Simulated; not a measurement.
## Is this BeTe structure stable?

The cell was relaxed from a distorted copy of a database structure.

Method: DFT PBE, scalar-relativistic, plane waves, PAW. Settings of the last relaxation (2-atom cell): 420 eV, 8×8×8 k points, Gaussian smearing of 0.02 eV, no spin polarisation.

```yaml
crystal:
  lattice:
    - [0.00000, 2.83131, 2.83131]
    - [2.83131, 0.00000, 2.83131]
    - [2.83131, 2.83131, 0.00000]
  atoms:
    - { symbol: Be, position: [0.25000, 0.25000, 0.25000] }
    - { symbol: Te, position: [0.00000, 0.00000, 0.00000] }
```

The zero of energy is the elements' standard structures at the same level; no fitted shifts are applied.

Q: These tests were run: energy against the elements; random kick, then relaxation without symmetry; phonons on a 4×4×4 q mesh; elastic tensor. What do they show?

A:

```csv
test,result
energy against the elements,−0.361 eV/atom
"random kick, then relaxation without symmetry",returns
phonons on a 4×4×4 q mesh,no imaginary mode on the mesh
elastic tensor,least eigenvalue 49 GPa
```

It fails none of these tests. Competing phases weren't compared here.

Spin–orbit coupling, which can matter for Te, is left out. The reference form of Te is held partly by dispersion forces, which this level lacks. The kick test ran on a coarse mesh. The run for the phonons used an 8×8×8 k mesh. The run for the elastic tensor used an 8×8×8 k mesh.

Wall-clock times, where recorded: PBE single point (2 atoms), 3 s; PBE cell relaxation (2 runs, 2 atoms), 5.2 to 19 s each; PBE elastic-constant run (2 atoms), 62 s; PBE phonon run, 4.5 min. They ran on one thread of Arm Neoverse V2. The times give a sense of scale, and aren't a controlled comparison. The hosts were shared with other jobs. The program was a development build.
